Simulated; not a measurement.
# Electroresistance of HfN/SiC/Hf

Aim: does the conductance of HfN/SiC/Hf change when the barrier's polarity is reversed? The lower electrode is HfN rock salt(111), the upper one Hf hcp(0001); the barrier is SiC zinc blende(111) (whole bilayers). In the first transport cell, after relaxation, the nearest pair of electrode and barrier is Hf–C at 2.20 Å, along the normal, at the lower face and Hf–Si at 2.89 Å, along the normal, at the upper one. All share a net of side 3.203 Å, which strains the lower electrode by +0.0 %, the upper one by +0.1 % and the barrier by +3.4 %, against typed lattice constants near PBE's. The first steps treat the bulk electrodes alone.

Program: an electronic-structure code. Level of theory: PBE DFT, plane waves, PAW files, in the first sound run; inputs show where later runs differ. Results are calculated unless marked as measured.

### 1. The structure

The structure is cubic, space group Fm-3m (No. 225). The conventional cell has a = 4.530 Å, b = 4.530 Å, c = 4.530 Å, α = 90.00°, β = 90.00°, γ = 90.00°. Nearest to Hf lie 6 N at 2.26 Å. Nearest to N lie 6 Hf at 2.26 Å. Farther neighbours and most contacts between anions are not listed.

### 2. Layer spacing of the electrode, 6 atoms, electrode HfN rock salt(111)

The electrode is held to the junction's net and relaxed along the normal; its spacing is used for the ideal lead layers.

The input, input.yaml:

```yaml
crystal:
  lattice:
    - [3.203, 0.0, 0.0]
    - [-1.6015, 2.7738793683, 0.0]
    - [0.0, 0.0, 7.8465223168]
  atoms:
    - { symbol: Hf, position: [0.0, 0.0, 0.0] }
    - { symbol: "N", position: [0.3333333333, 0.6666666667, 0.1666666667] }
    - { symbol: Hf, position: [0.6666666667, 0.3333333333, 0.3333333333] }
    - { symbol: "N", position: [0.0, 0.0, 0.5] }
    - { symbol: Hf, position: [0.3333333333, 0.6666666667, 0.6666666667] }
    - { symbol: "N", position: [0.6666666667, 0.3333333333, 0.8333333333] }
kpoints:
  mp_grid: { grid: [12, 12, 4] }
scf:
  occupations: { method: fermi_dirac, width: 0.1 }
  max_iter: 150
hamiltonian:
  xc: pbe
relax:
  f_tol: 0.01
  max_steps: 40
  cell: { fix: [a, b, angles] }
```

Command:

```sh
$ dft run input.yaml --threads 4 --pin off --max-ram 12288MiB --backend cpu --events-out ev --progress --plain --runs-dir out
```

Numbers of over 12 decimals in the logs are rounded to 6 here.

Output:

```text
Engine: dft, aarch64-unknown-linux-gnu
Pseudopotentials: kind: paw
Pseudopotential: Hf, paw, valence charge 26, recommended cutoff 420 eV (normal), Hf.paw
Pseudopotential: N, paw, valence charge 5, recommended cutoff 420 eV (normal), N.paw
Functional definition: PBE
  parameter kappa = 0.804
  parameter beta = 0.066725
  exchange = pbe_x(kappa = kappa, mu = beta*pi^2/3)
  correlation = pbe_c(beta = beta)
Crystal: 6 atoms, lattice volume = 69.714 Å³
Basis set: ecut = 420 eV, 1359 PW (Γ), exchange–correlation on 48×48×108 points (8 copies of the dense FFT grid, shifted against one another)
Bands: 56, of which v1, the nominal top of the filled ones, is band 47 counted from 1 (46 counted from 0)
Symmetry: 36 space group operations
Space group: R-3m (ITA 166), of the structure as read, at distance tolerance 4.1e-5 Å
k-points: 69 of 576
Non-local potential: Hf, projectors of the file, l = 0: 3, l = 1: 2, l = 2: 2, l = 3: 3
Non-local potential: N, projectors of the file, l = 0: 2, l = 1: 2, l = 2: 1
PAW form: soft (Blöchl's): semilocal exchange-correlation on the pseudo side does not see the compensation charge
PAW one-centre angular grid: Hf, 590 points (default); XC on 64 Gauss nodes
PAW one-centre angular grid: N, 110 points (default); XC on 64 Gauss nodes
Initial density: superposition of atomic densities (neutral atoms: chi_scale 0, normalization atom), corrected by the library's trained network
Initial wavefunctions: pseudopotential atomic-orbital guess
Functional: x = pbe(κ = 0.804, μ = 0.219515), c = pbe(β = 0.066725)
SCF iter   1: F=—  HF=-48326.097346 eV  |F-HF|=—  |Δ(HF+E_count)|=         —  Δρ=5.60e-3  dr2=2.67e-2  ethr=1.77e-3  ⟨swp⟩=5.0  Hψ=11529  notcnv=0  defer=2
preconditioner: auto → Kerker (q_TF=auto, 2.863 Å⁻¹)  [metal: Δε(μ)=0.061 eV  Ē_g=18.093 eV  σ=0.100 eV  W_gap=0.15  n_scr=36 (ndim 8)  ℏωp=41.5 eV  f_vac=0.000  D(μ)=1.77/eV (n_scr^D=4)]
SCF iter   2: F=—  HF=-48326.090880 eV  |F-HF|=—  |Δ(HF+E_count)|=   6.47e-3  Δρ=1.36e-3  dr2=1.26e-3  ethr=2.87e-5  ⟨swp⟩=2.0  Hψ=6729  notcnv=0  defer=4
SCF iter   3: F=—  HF=-48326.090475 eV  |F-HF|=—  |Δ(HF+E_count)|=   4.04e-4  Δρ=7.57e-4  dr2=2.67e-4  ethr=1.35e-6  ⟨swp⟩=2.0  Hψ=6007  notcnv=0  defer=4
SCF iter   4: F=—  HF=-48326.090435 eV  |F-HF|=—  |Δ(HF+E_count)|=   4.07e-5  Δρ=3.44e-4  dr2=3.47e-5  ethr=2.87e-7  ⟨swp⟩=2.0  Hψ=6993  notcnv=0  defer=4
SCF iter   5: F=—  HF=-48326.090449 eV  |F-HF|=—  |Δ(HF+E_count)|=   1.43e-5  Δρ=7.11e-5  dr2=1.51e-6  ethr=3.74e-8  ⟨swp⟩=2.7  Hψ=6396  notcnv=0  defer=4
SCF iter   6: F=—  HF=-48326.090448 eV  |F-HF|=—  |Δ(HF+E_count)|=   5.11e-7  Δρ=1.27e-5  dr2=7.34e-8  ethr=1.08e-10  ⟨swp⟩=4.8  Hψ=19954  notcnv=0
SCF iter   7: F=-48326.090448 eV  HF=-48326.090448 eV  |F-HF|=3.85e-9  |Δ(HF+E_count)|=   4.20e-9  Δρ=3.21e-6  dr2=5.45e-9  ethr=7.89e-11  ⟨swp⟩=4.7  Hψ=14345  notcnv=0
SCF 1 converged in 7 iterations: F = -48326.090448 eV  dr2 = 5.45e-9
  greatest PAW one-centre occupation: 0.998 electrons in one spin orbital (limit 2), on the Hf atom at site 4 (counted from 0), in its partial waves of l = 0
relax step   1: F+E_penalty+E_count = -48326.09044843 eV  Δ(F+E_penalty+E_count) = +0.000e0 eV  max|allowed force component| = 5.113e-27 eV/Å  Δτ_max = 0.0000 Å  P = +3.244 GPa  Ω = 69.714 Å³  fix = [a, b, alpha, beta, gamma]  reactions: a +3.266, b +3.266 GPa  (7 SCF iters, dr2 threshold 1.00e-7 eV, accepted)
Crystal: 6 atoms, lattice volume = 70.656 Å³
Basis set: ecut = 420 eV, 1371 PW (Γ), exchange–correlation on 48×48×108 points (8 copies of the dense FFT grid, shifted against one another)
Initial density: handed on by an earlier stage of this run
Initial wavefunctions: those handed on with the density
iter 1 solved again at ethr=3.26e-6 eV; its pass at ethr=3.10e-3 eV (dr2=3.03e-3 eV) is discarded
SCF iter   1: F=—  HF=-48326.090005 eV  |F-HF|=—  |Δ(HF+E_count)|=         —  Δρ=2.14e-3  dr2=3.02e-3  ethr=3.26e-6  ⟨swp⟩=1.8  Hψ=17861  notcnv=0
preconditioner: auto → Kerker (q_TF=auto, 2.856 Å⁻¹)  [metal: Δε(μ)=0.032 eV  Ē_g=18.073 eV  σ=0.100 eV  W_gap=0.08  n_scr=36 (ndim 8)  ℏωp=41.2 eV  f_vac=0.000  D(μ)=1.79/eV (n_scr^D=4)]
SCF iter   2: F=—  HF=-48326.089352 eV  |F-HF|=—  |Δ(HF+E_count)|=   6.54e-4  Δρ=7.97e-4  dr2=3.95e-4  ethr=3.25e-6  ⟨swp⟩=2.0  Hψ=6161  notcnv=0
SCF iter   3: F=—  HF=-48326.089292 eV  |F-HF|=—  |Δ(HF+E_count)|=   5.98e-5  Δρ=3.88e-4  dr2=1.10e-4  ethr=4.25e-7  ⟨swp⟩=2.4  Hψ=6451  notcnv=0
SCF iter   4: F=—  HF=-48326.089282 eV  |F-HF|=—  |Δ(HF+E_count)|=   1.05e-5  Δρ=1.79e-4  dr2=2.13e-5  ethr=1.18e-7  ⟨swp⟩=2.0  Hψ=7070  notcnv=0
SCF iter   5: F=—  HF=-48326.089257 eV  |F-HF|=—  |Δ(HF+E_count)|=   2.49e-5  Δρ=6.33e-5  dr2=1.56e-6  ethr=2.29e-8  ⟨swp⟩=2.0  Hψ=7086  notcnv=0
SCF iter   6: F=-48326.089257 eV  HF=-48326.089258 eV  |F-HF|=2.48e-7  |Δ(HF+E_count)|=   1.05e-6  Δρ=1.74e-5  dr2=1.81e-7  ethr=6.45e-10  ⟨swp⟩=4.9  Hψ=14954  notcnv=0
SCF 2 converged in 6 iterations: F = -48326.089257 eV  dr2 = 1.81e-7
relax step   2: F+E_penalty+E_count = -48326.08925747 eV  Δ(F+E_penalty+E_count) = +1.191e-3 eV  max|allowed force component| = 5.490e-27 eV/Å  Δτ_max = 0.0000 Å  P = -0.407 GPa  Ω = 70.656 Å³  energy of the carried Pulay correction = -2.863e-3 eV  fix = [a, b, alpha, beta, gamma]  reactions: a +0.673, b +0.673 GPa  (6 SCF iters, dr2 threshold 6.00e-7 eV, accepted)
Crystal: 6 atoms, lattice volume = 70.237 Å³
iter 1 solved again at ethr=6.30e-7 eV; its pass at ethr=3.10e-3 eV (dr2=5.86e-4 eV) is discarded
SCF iter   1: F=—  HF=-48326.094069 eV  |F-HF|=—  |Δ(HF+E_count)|=         —  Δρ=9.38e-4  dr2=5.61e-4  ethr=6.30e-7  ⟨swp⟩=2.3  Hψ=16902  notcnv=0
preconditioner: auto → Kerker (q_TF=auto, 2.859 Å⁻¹)  [metal: Δε(μ)=0.037 eV  Ē_g=18.084 eV  σ=0.100 eV  W_gap=0.09  n_scr=36 (ndim 8)  ℏωp=41.3 eV  f_vac=0.000  D(μ)=1.79/eV (n_scr^D=4)]
SCF iter   2: F=—  HF=-48326.093981 eV  |F-HF|=—  |Δ(HF+E_count)|=   8.79e-5  Δρ=3.51e-4  dr2=7.35e-5  ethr=6.03e-7  ⟨swp⟩=2.0  Hψ=6166  notcnv=0
SCF iter   3: F=—  HF=-48326.093969 eV  |F-HF|=—  |Δ(HF+E_count)|=   1.17e-5  Δρ=1.70e-4  dr2=2.03e-5  ethr=7.90e-8  ⟨swp⟩=2.4  Hψ=6515  notcnv=0
SCF iter   4: F=—  HF=-48326.093967 eV  |F-HF|=—  |Δ(HF+E_count)|=   1.94e-6  Δρ=7.74e-5  dr2=3.92e-6  ethr=2.18e-8  ⟨swp⟩=2.0  Hψ=7059  notcnv=0
SCF iter   5: F=-48326.093963 eV  HF=-48326.093962 eV  |F-HF|=7.77e-8  |Δ(HF+E_count)|=   4.60e-6  Δρ=2.73e-5  dr2=2.94e-7  ethr=6.45e-10  ⟨swp⟩=3.8  Hψ=18108  notcnv=0
SCF 3 converged in 5 iterations: F = -48326.093963 eV  dr2 = 2.94e-7
relax step   3: F+E_penalty+E_count = -48326.09396251 eV  Δ(F+E_penalty+E_count) = -4.705e-3 eV  max|allowed force component| = 6.875e-27 eV/Å  Δτ_max = 0.0000 Å  P = +1.185 GPa  Ω = 70.237 Å³  energy of the carried Pulay correction = -1.594e-3 eV  fix = [a, b, alpha, beta, gamma]  reactions: a +1.801, b +1.801 GPa  (5 SCF iters, dr2 threshold 6.00e-7 eV, accepted)
Initial wavefunctions: pseudopotential atomic-orbital guess (no wavefunctions were taken with the density)
iter 1 solved again at ethr=1.51e-8 eV; its pass at ethr=3.10e-3 eV (dr2=1.40e-5 eV) is discarded
SCF iter   1: F=—  HF=-48326.095630 eV  |F-HF|=—  |Δ(HF+E_count)|=         —  Δρ=5.87e-5  dr2=6.05e-7  ethr=1.51e-8  ⟨swp⟩=4.1  Hψ=24756  notcnv=0
preconditioner: auto → Kerker (q_TF=auto, 2.859 Å⁻¹)  [metal: Δε(μ)=0.033 eV  Ē_g=18.087 eV  σ=0.100 eV  W_gap=0.08  n_scr=36 (ndim 8)  ℏωp=41.3 eV  f_vac=0.000  D(μ)=1.78/eV (n_scr^D=4)]
SCF iter   2: F=—  HF=-48326.095663 eV  |F-HF|=—  |Δ(HF+E_count)|=   3.28e-5  Δρ=3.25e-5  dr2=2.45e-7  ethr=6.50e-10  ⟨swp⟩=2.2  Hψ=6809  notcnv=0
SCF iter   3: F=—  HF=-48326.095664 eV  |F-HF|=—  |Δ(HF+E_count)|=   2.18e-7  Δρ=1.61e-5  dr2=7.18e-8  ethr=2.63e-10  ⟨swp⟩=2.0  Hψ=7078  notcnv=0
SCF iter   4: F=—  HF=-48326.095664 eV  |F-HF|=—  |Δ(HF+E_count)|=   7.96e-8  Δρ=3.35e-6  dr2=8.35e-9  ethr=7.72e-11  ⟨swp⟩=2.1  Hψ=7115  notcnv=0
SCF iter   5: F=—  HF=-48326.095664 eV  |F-HF|=—  |Δ(HF+E_count)|=   3.96e-9  Δρ=1.82e-6  dr2=1.77e-9  ethr=8.97e-12  ⟨swp⟩=2.1  Hψ=6712  notcnv=0
SCF iter   6: F=—  HF=-48326.095664 eV  |F-HF|=—  |Δ(HF+E_count)|=  2.84e-10  Δρ=5.18e-7  dr2=2.12e-10  ethr=1.90e-12  ⟨swp⟩=2.0  Hψ=7075  notcnv=0
SCF iter   7: F=-48326.095664 eV  HF=-48326.095664 eV  |F-HF|=1.46e-11  |Δ(HF+E_count)|=  6.55e-11  Δρ=1.05e-7  dr2=6.63e-12  ethr=1.00e-12  ⟨swp⟩=5.6  Hψ=17155  notcnv=0
SCF 4 converged in 7 iterations: F = -48326.095664 eV  dr2 = 6.63e-12
relax step   4: F+E_penalty+E_count = -48326.09566360 eV  Δ(F+E_penalty+E_count) = -1.701e-3 eV  max|allowed force component| = 1.117e-28 eV/Å  Δτ_max = 0.0000 Å  P = +1.214 GPa  Ω = 70.237 Å³  fix = [a, b, alpha, beta, gamma]  reactions: a +1.816, b +1.816 GPa  stress off target by 1.09e-2 GPa on what of the cell is left free  SCF on the basis re-selected at this cell (its energy is not comparable with the rows above)  (7 SCF iters)
basis re-selected at this cell: Δ(F+E_penalty+E_count) = -1.701e-3 eV, ΔP = +0.030 GPa vs the last step (what re-selecting the basis moved, of the pressure what is left beyond the Pulay correction that the steps carried, after the strain that the cell walked since its last selection, with what the two solves' SCF thresholds leave and, on support functions, any second-order correction that the steps lacked; it is no m [...]
SCF converged after 7 iterations
Free energy (F): -48326.095664 eV
Harris-Foulkes:  -48326.095664 eV  (|F-HF|=1.46e-11)
Internal energy: -48326.037103 eV  (E = F + TS)
E sigma→0 (E₀):  -48326.066383 eV
Entropy (-TS):   -0.058561 eV (-9.760 meV/atom)
Fermi energy:    23.513594 eV
--- Per-component energies (eV) ---
  E_band       = 510.350282
  E_kinetic    = 1668.337059
  E_local      = -14289.292137  (includes V_loc(G=0)·N_el)
  E_nonlocal   = -3595.723367
  E_hartree    = 6773.080428
  E_xc         = -1084.403511
  E_vxc        = -1033.847484  (∫ρ·V_xc dr)
  E_paw        = -21163.563914  (= ΣΔE_a)
  E_vpaw       = 4214.715253  (= ΣTr[D̂ρ^β])
  E_aug_tail   = 0.000290  (compensation charges beyond the density's cutoff)
  E_ewald      = -16634.471951
  E_smearing   = -0.058561  (= −TS)
  E_closure    = 0.000000  (closes the sum)
  Σ components = -48326.095664   (vs F -48326.095664, Δ=0.00e0)
--- Forces (eV/Å), atoms counted from 1 ---
  atom   1  Hf    -0.00000000     0.00000000     0.00000000
  atom   2  N      0.00000000     0.00000000     0.00000000
  atom   3  Hf    -0.00000000    -0.00000000    -0.00000000
  atom   4  N      0.00000000     0.00000000     0.00000000
  atom   5  Hf     0.00000000    -0.00000000     0.00000000
  atom   6  N      0.00000000    -0.00000000     0.00000000
  max |Σ_I F_I| component: 1.31e-28 eV/Å
--- Stress (GPa, compression-positive) ---
        1.815694      -0.000000       0.000000
       -0.000000       1.815694       0.000000
       -0.000000       0.000000       0.010893
  P = ⅓ Tr σ = 1.2141 GPa (12.141 kbar)
--- Relaxed structure (3 steps of the walk, 3 accepted, 1 SCFs on fresh bases) ---
  F+E_penalty+E_count = -48326.09566360 eV   max|allowed force component| = 1.117e-28 eV/Å   (the final SCF, on the basis selected at the relaxed cell)
  cell:  # Å, volume = 70.2369 Å³
    - [3.203000, 0, 0]
    - [-1.601500, 2.773879, 0]
    - [0, 0, 7.905348]
  atoms:
    - { symbol: Hf, position: [0, 0, 0] }
    - { symbol: N, position: [0.333333, 0.666667, 0.166667] }
    - { symbol: Hf, position: [0.666667, 0.333333, 0.333333] }
    - { symbol: N, position: [0, 0, 0.500000] }
    - { symbol: Hf, position: [0.333333, 0.666667, 0.666667] }
    - { symbol: N, position: [0.666667, 0.333333, 0.833333] }
```

It took 15 s on 4 threads of Arm Neoverse V1, shared host; peak memory 0.55 GiB.

This run has no spin polarisation although its electron count is odd.

Relaxation path:

```csv
step,energy less that of the first step (eV),largest force component (eV/Å),pressure (GPa),volume (Å³)
1,0.0000,0.0000,3.24,69.71
2,0.0012,0.0000,-0.41,70.66
3,-0.0035,0.0000,1.18,70.24
4*,-0.0052,0.0000,1.21,70.24
```

Relaxation steps marked * repeat the geometry before them on a plane-wave basis chosen anew for their cell, so energy and pressure can jump there.

The run keeps the 36 symmetry operations that it works with, so distortions that break them were not tested.

```csv
cell as run,before,after,change
a (Å),3.203,3.203,-0.0 %
b (Å),3.203,3.203,-0.0 %
c (Å),7.847,7.905,+0.7 %
volume (Å³/atom),11.62,11.71,+0.7 %
```

Final coordinates:

```cif
data_structure
_symmetry_space_group_name_H-M 'P 1'
_symmetry_Int_Tables_number 1
_cell_length_a 3.2030
_cell_length_b 3.2030
_cell_length_c 7.9053
_cell_angle_alpha 90.000
_cell_angle_beta 90.000
_cell_angle_gamma 120.000
_cell_volume 70.24
loop_
_atom_site_label
_atom_site_type_symbol
_atom_site_fract_x
_atom_site_fract_y
_atom_site_fract_z
_atom_site_occupancy
Hf1 Hf 0.00000 0.00000 0.00000 1
N2 N 0.33333 0.66667 0.16667 1
Hf3 Hf 0.66667 0.33333 0.33333 1
N4 N 0.00000 0.00000 0.50000 1
Hf5 Hf 0.33333 0.66667 0.66667 1
N6 N 0.66667 0.33333 0.83333 1
```

This step gave:

```yaml
free_energy: -48326.0957 eV
fermi_energy: 23.51 eV
pressure: 1.214 GPa
```

### 3. Layer spacing of the electrode, 2 atoms, electrode Hf hcp(0001)

System of this step: Hf. The structure is hexagonal, space group P6_3/mmc (No. 194). The conventional cell has a = 3.203 Å, b = 3.203 Å, c = 5.047 Å, α = 90.00°, β = 90.00°, γ = 120.00°. Nearest to Hf lie 12 Hf at 3.13 to 3.20 Å.

The electrode is held to the junction's net and relaxed along the normal; its spacing is used for the ideal lead layers.

input.yaml, the sections that differ from step 2:

```yaml
crystal:
  lattice:
    - [3.203, 0.0, 0.0]
    - [-1.6015, 2.7738793683, 0.0]
    - [0.0, 0.0, 5.0466859375]
  atoms:
    - { symbol: Hf, position: [0.0, 0.0, 0.0] }
    - { symbol: Hf, position: [0.3333333333, 0.6666666667, 0.5] }
kpoints:
  mp_grid: { grid: [12, 12, 6] }
# scf, hamiltonian, relax: as in step 2
```

Output:

```text
[...]
Crystal: 2 atoms, lattice volume = 44.838 Å³
Basis set: ecut = 420 eV, 881 PW (Γ), exchange–correlation on 48×48×72 points (8 copies of the dense FFT grid, shifted against one another)
Bands: 32, of which v1, the nominal top of the filled ones, is band 26 counted from 1 (25 counted from 0)
Symmetry: 24 space group operations
[...]
k-points: 76 of 864
[...]
SCF iter   1: F=—  HF=-31442.749201 eV  |F-HF|=—  |Δ(HF+E_count)|=         —  Δρ=2.87e-3  dr2=1.78e-3  ethr=1.77e-3  ⟨swp⟩=4.3  Hψ=7961  notcnv=0
[...]
SCF iter   6: F=-31442.749761 eV  HF=-31442.749761 eV  |F-HF|=1.05e-8  |Δ(HF+E_count)|=   4.23e-7  Δρ=1.34e-5  dr2=4.15e-8  ethr=1.92e-10  ⟨swp⟩=6.2  Hψ=10811  notcnv=0
SCF 1 converged in 6 iterations: F = -31442.749761 eV  dr2 = 4.15e-8
[...]
relax step   1: F+E_penalty+E_count = -31442.74976078 eV  Δ(F+E_penalty+E_count) = +0.000e0 eV  max|allowed force component| = 2.035e-16 eV/Å  Δτ_max = 0.0000 Å  P = +0.659 GPa  Ω = 44.838 Å³  fix = [a, b, alpha, beta, gamma]  reactions: a +0.439, b +0.439 GPa  (6 SCF iters, dr2 threshold 1.00e-7 eV, accepted)
Crystal: 2 atoms, lattice volume = 45.294 Å³
[...]
SCF iter   5: F=-31442.749937 eV  HF=-31442.749937 eV  |F-HF|=2.10e-8  |Δ(HF+E_count)|=   2.32e-7  Δρ=6.69e-6  dr2=1.98e-8  ethr=3.85e-10  ⟨swp⟩=4.7  Hψ=9400  notcnv=0
SCF 2 converged in 5 iterations: F = -31442.749937 eV  dr2 = 1.98e-8
relax step   2: F+E_penalty+E_count = -31442.74993707 eV  Δ(F+E_penalty+E_count) = -1.763e-4 eV  max|allowed force component| = 1.480e-16 eV/Å  Δτ_max = 0.0000 Å  P = -0.452 GPa  Ω = 45.294 Å³  energy of the carried Pulay correction = -1.262e-4 eV  fix = [a, b, alpha, beta, gamma]  reactions: a -0.244, b -0.244 GPa  (5 SCF iters, dr2 threshold 2.00e-7 eV, accepted)
Crystal: 2 atoms, lattice volume = 45.093 Å³
[...]
SCF iter   4: F=-31442.750547 eV  HF=-31442.750548 eV  |F-HF|=7.18e-8  |Δ(HF+E_count)|=   2.03e-7  Δρ=1.80e-5  dr2=1.00e-7  ethr=3.85e-10  ⟨swp⟩=3.2  Hψ=10942  notcnv=0
SCF 3 converged in 4 iterations: F = -31442.750547 eV  dr2 = 1.00e-7
relax step   3: F+E_penalty+E_count = -31442.75054745 eV  Δ(F+E_penalty+E_count) = -6.104e-4 eV  max|allowed force component| = 1.850e-17 eV/Å  Δτ_max = 0.0000 Å  P = +0.031 GPa  Ω = 45.093 Å³  energy of the carried Pulay correction = -7.063e-5 eV  fix = [a, b, alpha, beta, gamma]  reactions: a +0.053, b +0.053 GPa  (4 SCF iters, dr2 threshold 2.00e-7 eV, accepted)
[...]
SCF iter   6: F=-31442.750614 eV  HF=-31442.750614 eV  |F-HF|=7.28e-12  |Δ(HF+E_count)|=  2.91e-11  Δρ=1.03e-7  dr2=5.69e-12  ethr=1.00e-12  ⟨swp⟩=6.5  Hψ=12209  notcnv=0
SCF 4 converged in 6 iterations: F = -31442.750614 eV  dr2 = 5.69e-12
relax step   4: F+E_penalty+E_count = -31442.75061363 eV  Δ(F+E_penalty+E_count) = -6.619e-5 eV  max|allowed force component| = 5.551e-17 eV/Å  Δτ_max = 0.0000 Å  P = +0.031 GPa  Ω = 45.093 Å³  fix = [a, b, alpha, beta, gamma]  reactions: a +0.053, b +0.053 GPa  stress off target by 1.15e-2 GPa on what of the cell is left free  SCF on the basis re-selected at this cell (its energy is not comparable with the rows above)  (6 SCF iters)
[...]
SCF converged after 6 iterations
Free energy (F): -31442.750614 eV
[...]
Internal energy: -31442.693281 eV  (E = F + TS)
E sigma→0 (E₀):  -31442.721947 eV
Entropy (-TS):   -0.057332 eV (-28.666 meV/atom)
Fermi energy:    19.722278 eV
[...]
--- Stress (GPa, compression-positive) ---
        0.052795       0.000000       0.000000
        0.000000       0.052795      -0.000000
        0.000000      -0.000000      -0.011478
  P = ⅓ Tr σ = 0.0314 GPa (0.314 kbar)
--- Relaxed structure (3 steps of the walk, 3 accepted, 1 SCFs on fresh bases) ---
[...]
cell:  # Å, volume = 45.0925 Å³
    - [3.203000, 0, 0.0]
    - [-1.601500, 2.773879, 0.0]
    - [0.0, 0.0, 5.075281]
  atoms:
    - { symbol: Hf, position: [9.25185853962003e-18, -5.08852219630634e-17, 0.0] }
    - { symbol: Hf, position: [0.333333, 0.666667, 0.5] }
```

It took 5.2 s on 4 threads; peak memory 0.41 GiB.

Relaxation path:

```csv
step,energy less that of the first step (eV),largest force component (eV/Å),pressure (GPa),volume (Å³)
1,0.0000,0.0000,0.66,44.84
2,-0.0002,0.0000,-0.45,45.29
3,-0.0008,0.0000,0.03,45.09
4*,-0.0009,0.0000,0.03,45.09
```

Relaxation steps marked * repeat the geometry before them on a plane-wave basis chosen anew for their cell, so energy and pressure can jump there.

The run keeps the 24 symmetry operations that it works with, so distortions that break them were not tested.

```csv
"conventional cell, symmetrised",before,after,change
a (Å),3.203,3.203,-0.0 %
b (Å),3.203,3.203,-0.0 %
c (Å),5.047,5.075,+0.6 %
volume (Å³/atom),22.42,22.55,+0.6 %
```

The relaxed structure:

```xyz
2
Lattice="3.2030 0.0000 0.0000 -1.6015 2.7739 0.0000 0.0000 0.0000 5.0753" Properties=species:S:1:pos:R:3 pbc="T T T"
Hf    0.0000    0.0000    0.0000
Hf    0.0000    1.8493    2.5376
```

This step gave:

```yaml
free_energy: -31442.7506 eV
fermi_energy: 19.72 eV
pressure: 0.03137 GPa
```

The cell grew by 0.6 % in volume.

(Continued in part 2 of 6.)

[Logs are printed without paths, hosts, clocks, repeated set-up lines and the standing remarks that a program may print on its own settings, such as how far it seeks lower states.]

[Hosts, paths, dates, database ids (printed as entryN), source tags and the programs' standing remarks are cut or masked in the printed files.]
